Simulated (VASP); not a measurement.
# InGaAs2 (Ima2) in VASP: settings compared, part 2 of 2

VASP 6.6.1. Earlier steps stand in the parts before.

### 4 Relaxation of cell and atoms, PBE

INCAR reads:

```
ALGO     = Normal         # electronic algorithm
EDIFF    = 1E-6           # SCF threshold, eV
EDIFFG   = -0.01          # ionic threshold
ENCUT    = 520            # plane-wave cutoff, eV
GGA      = PE             # functional
IBRION   = 2              # ionic algorithm
ISIF     = 3              # what is computed and relaxed
ISMEAR   = 0              # smearing method
LASPH    = T              # aspherical terms in the spheres
LCHARG   = F              # write CHGCAR
LREAL    = F              # projectors in reciprocal space
LWAVE    = F              # write WAVECAR
NELM     = 80             # most SCF steps
NSW      = 60             # ionic steps
PREC     = Accurate       # precision mode
SIGMA    = 0.03           # smearing width, eV
```

KPOINTS reads:

```
k-points
0
Gamma
  4 4 4
```

POSCAR reads:

```
InGaAs2
1.0
    0.0000000000      5.8600000000      5.8600000000
    5.8600000000      0.0000000000      5.8600000000
    5.8600000000      5.8600000000      0.0000000000
In Ga As
4 4 8
Direct
    0.0000000000      0.0000000000      0.0000000000
    0.0000000000      0.5000000000      0.0000000000
    0.5000000000      0.5000000000      0.0000000000
    0.5000000000      0.5000000000      0.5000000000
    0.0000000000      0.0000000000      0.5000000000
    0.0000000000      0.5000000000      0.5000000000
    0.5000000000      0.0000000000      0.0000000000
    0.5000000000      0.0000000000      0.5000000000
    0.1250000000      0.1250000000      0.1250000000
    0.1250000000      0.1250000000      0.6250000000
    0.1250000000      0.6250000000      0.1250000000
    0.1250000000      0.6250000000      0.6250000000
    0.6250000000      0.1250000000      0.1250000000
    0.6250000000      0.1250000000      0.6250000000
    0.6250000000      0.6250000000      0.1250000000
    0.6250000000      0.6250000000      0.6250000000
```

Potentials or basis: VASP PAW PBE potentials, release 64 (In_d, Ga_d, As).

Command:

```console
cat potpaw_PBE.64/In_d/POTCAR potpaw_PBE.64/Ga_d/POTCAR potpaw_PBE.64/As/POTCAR > POTCAR
mpirun -np 1 vasp_std > vasp.out
```

OUTCAR:

```text
EDIFF = 1E-6
   EDIFFG = -0.01
   ENCUT = 520
   GGA = PE
   IBRION = 2
   ISIF = 3
   ISMEAR = 0
   LASPH = T
   LREAL = F
   NELM = 80
   NSW = 60
   PREC = Accurate

 ion  position               nearest neighbor table
   1  0.000  0.000  0.000-   9 2.54  10 2.54  11 2.54  13 2.54
   2  0.000  0.500  0.000-   9 2.54  11 2.54  12 2.54  15 2.54
   3  0.500  0.500  0.000-  11 2.54  13 2.54  15 2.54  16 2.54
   4  0.500  0.500  0.500-  12 2.54  14 2.54  15 2.54  16 2.54
   5  0.000  0.000  0.500-   9 2.54  10 2.54  12 2.54  14 2.54
   6  0.000  0.500  0.500-  10 2.54  11 2.54  12 2.54  16 2.54
[... 8 lines left out ...]
  15  0.625  0.625  0.125-   2 2.54   3 2.54   4 2.54   7 2.54
  16  0.625  0.625  0.625-   3 2.54   4 2.54   6 2.54   8 2.54

  LATTYP: Found a face centered cubic cell.
 ALAT       =    11.7200000000

  Lattice vectors:

 A1 = (   0.0000000000,   5.8600000000,   5.8600000000)
 A2 = (   5.8600000000,   0.0000000000,   5.8600000000)
 A3 = (   5.8600000000,   5.8600000000,   0.0000000000)

Analysis of symmetry for initial positions (statically):
=====================================================================
 Subroutine PRICEL returns:
 Original cell was already a primitive cell.

 Routine SETGRP: Setting up the symmetry group for a
 face centered cubic supercell.
[... 200 lines left out ...]
  -------------------------------------------------------------------------------------
  Total       10.9868429     10.9142179     10.9142179      0.0000000      0.0366762      0.0000000
  in kB       43.7381747     43.4490572     43.4490572      0.0000000      0.1460066      0.0000000
  external PRESSURE =      43.5454297 kB  Pullay stress =       0.0000000 kB
[... 387 lines left out ...]
--------------------------------------- Ionic step        9  -------------------------------------------

 number of electron     144.0000049 magnetization

 Free energy of the ion-electron system (eV)
  ---------------------------------------------------
  ext. energy  EPLUGINS =         0.00000000
  ---------------------------------------------------
  free energy    TOTEN  =       -63.55971339 eV

  energy without entropy =      -63.55920816  energy(sigma->0) =      -63.55946078

 E-fermi :   3.7168     XC(G=0):  -9.0604

 val. band max:        3.7102245119   @ k =   0.0000   0.0000   0.0000
 cond. band min:       3.7233216964   @ k =   0.0000   0.0000   0.0000
 fundamental gap:      0.0130971845
 Fermi energy:         3.7167837309

 k-point     1 :       0.0000    0.0000    0.0000
  band No.  band energies     occupation
      1     -11.1124      2.00000
      2     -11.1122      2.00000
      3     -11.1106      2.00000
      4     -11.1023      2.00000
      5     -11.0847      2.00000
      6     -11.0749      2.00000
[... 1555 lines left out ...]
     83       7.2108      0.00000
     84       7.2108      0.00000
 [bands above 84 left out]

------------------------ aborting loop because EDIFF is reached ----------------------------------------

  FORCE on cell =-STRESS in cart. coord.  units (eV):
  Direction    XX          YY          ZZ          XY          YZ          ZX
  --------------------------------------------------------------------------------------
  -------------------------------------------------------------------------------------
  Total       -0.0374012      0.0002733      0.0002733      0.0000000     -0.0153026      0.0000000
  in kB       -0.1404356      0.0010263      0.0010263      0.0000000     -0.0574587      0.0000000
  external PRESSURE =      -0.0461277 kB  Pullay stress =       0.0000000 kB
[... 31 lines left out ...]
  FREE ENERGIE OF THE ION-ELECTRON SYSTEM (eV)
  ---------------------------------------------------
  free  energy   TOTEN  =       -63.5597133928 eV

  energy  without entropy=      -63.5592081610  energy(sigma->0) =      -63.55946078

 reached required accuracy - stopping structural energy minimisation
```

CONTCAR:

```text
InGaAs2
   1.00000000000000
    -0.0000000000000000    5.9766672832715324    5.9766672832715324
     5.9674167226814605   -0.0026433398910036    5.9793106231625348
     5.9674167226814605    5.9793106231625348   -0.0026433398910036
  In              Ga              As
     4     4     8
Direct
     0.9999307850560328    0.0008257431774926    0.9993126867104419
     0.0005371150953376    0.4994628849046622    0.9994628849046623
     0.5005371150953376    0.4994628849046622    0.9994628849046623
     0.4999307850560327    0.4993126867104418    0.5008257431774926
     0.0002912927070851    0.9997087072929147    0.4997087072929149
     0.9998360790829257    0.5004186806180111    0.4999091612161375
[... 8 lines left out ...]
     0.6198323788753680    0.6404061837298836    0.1199290585193805
     0.6347460675296976    0.6345103630428871    0.6153632018776917

  0.00000000E+00  0.00000000E+00  0.00000000E+00
  0.00000000E+00  0.00000000E+00  0.00000000E+00
  0.00000000E+00  0.00000000E+00  0.00000000E+00
  0.00000000E+00  0.00000000E+00  0.00000000E+00
  0.00000000E+00  0.00000000E+00  0.00000000E+00
  0.00000000E+00  0.00000000E+00  0.00000000E+00
[... 8 lines left out ...]
  0.00000000E+00  0.00000000E+00  0.00000000E+00
  0.00000000E+00  0.00000000E+00  0.00000000E+00
```

It took 58 min on 1 thread of AMD EPYC 9R45 (Zen 5), shared host; peak memory 0.91 GiB.

Results:

```
Free energy                            : -63.5597 eV
Relaxed volume                         : 26.67 Å³/atom
Relaxed cell                           : a = 8.452 Å, b = 8.448 Å, c = 8.448 Å, α = 60.10°, β = 59.98°, γ = 59.98°
Space group after relaxing (to 0.05 Å) : Ima2 (No. 46)
Energy gained by relaxing              : 52.6 meV/atom
Ionic steps                            : 9
Pressure after relaxing                : 0.0 GPa
Largest force after relaxing           : 0.009 eV/Å
Band gap on the k mesh                 : 0.01 eV, direct
```

Forces on the atoms (eV/Å):
```
In  -0.005 -0.001  0.001
In  -0.002  0.000  0.000
In  -0.002  0.000  0.000
In  -0.005  0.001 -0.001
Ga   0.004  0.000  0.000
Ga  -0.003  0.006 -0.006
Ga  -0.003 -0.006  0.006
Ga   0.004  0.000  0.000
As   0.001 -0.004 -0.005
As   0.003  0.001 -0.001
As   0.003 -0.005  0.005
As   0.001  0.004  0.005
As   0.001  0.005  0.004
As   0.003 -0.001  0.001
As   0.003  0.005 -0.005
As   0.001 -0.005 -0.004
```

Step by step:
| step | energy change (eV) | largest force (eV/Å) | pressure (GPa) | volume (Å³) |
| --- | --- | --- | --- | --- |
| 1 | 0.0000 | 1.4194 | 4.35 | 402.46 |
| 2 | -0.6786 | 0.4181 | -1.76 | 443.61 |
| 3 | -0.7019 | 0.5331 | -0.96 | 436.60 |
| 4 | -0.8137 | 0.2571 | -0.39 | 430.52 |
| 5 | -0.8398 | 0.0807 | 0.13 | 425.82 |
| 6 | -0.8398 | 0.0773 | 0.10 | 426.04 |
| 7 | -0.8418 | 0.0360 | -0.03 | 426.99 |
| 8 | -0.8418 | 0.0314 | -0.06 | 427.18 |
| 9 | -0.8422 | 0.0088 | 0.00 | 426.70 |

Final structure:
```yaml
crystal:
  lattice:
    - [0.00000, 5.97667, 5.97667]
    - [5.96742, -0.00264, 5.97931]
    - [5.96742, 5.97931, -0.00264]
  atoms:
    - { symbol: In, position: [0.99993, 0.00083, 0.99931] }
    - { symbol: In, position: [0.00054, 0.49946, 0.99946] }
    - { symbol: In, position: [0.50054, 0.49946, 0.99946] }
    - { symbol: In, position: [0.49993, 0.49931, 0.50083] }
    - { symbol: Ga, position: [0.00029, 0.99971, 0.49971] }
    - { symbol: Ga, position: [0.99984, 0.50042, 0.49991] }
    - { symbol: Ga, position: [0.49984, 0.99991, 0.00042] }
    - { symbol: Ga, position: [0.50029, 0.99971, 0.49971] }
    - { symbol: As, position: [0.13475, 0.11536, 0.13451] }
    - { symbol: As, position: [0.12945, 0.12962, 0.61149] }
    - { symbol: As, position: [0.11983, 0.61993, 0.14041] }
    - { symbol: As, position: [0.11538, 0.63451, 0.61536] }
    - { symbol: As, position: [0.61538, 0.11536, 0.13451] }
    - { symbol: As, position: [0.62945, 0.11149, 0.62962] }
    - { symbol: As, position: [0.61983, 0.64041, 0.11993] }
    - { symbol: As, position: [0.63475, 0.63451, 0.61536] }
```

Caveat: spin-orbit coupling is left out, which moves the levels of the heavy elements. A hybrid or GW would open this gap; PBE tends to underestimate it.

### 5 The runs side by side

```csv
level,potentials or basis,gap on the mesh (eV),pressure (GPa),relaxed volume (Å³/atom),largest force (eV/Å)
LDA,"VASP PAW LDA potentials, release 64 (In_d, Ga_d, As)",0.03,0.0,24.72,0.01
PBEsol,"VASP PAW PBE potentials, release 64 (In_d, Ga_d, As)",0.02,0.0,25.44,0.01
PBE,"VASP PAW PBE potentials, release 64 (In_d, Ga_d, As)",0.01,0.0,26.67,0.01
```

Alike in all rows: task relaxation of cell and atoms; no spin polarisation; cell relaxed; k mesh 4 × 4 × 4; cutoff (eV) 520; smearing gaussian 0.03 eV.

Caveats: spin-orbit coupling is left out, which moves the levels of the heavy elements; the PAW data sets were made with another functional, which shifts forces and pressure a little (some runs).

Total energies depend on the potentials used, so only differences within one code and one set of settings carry meaning.
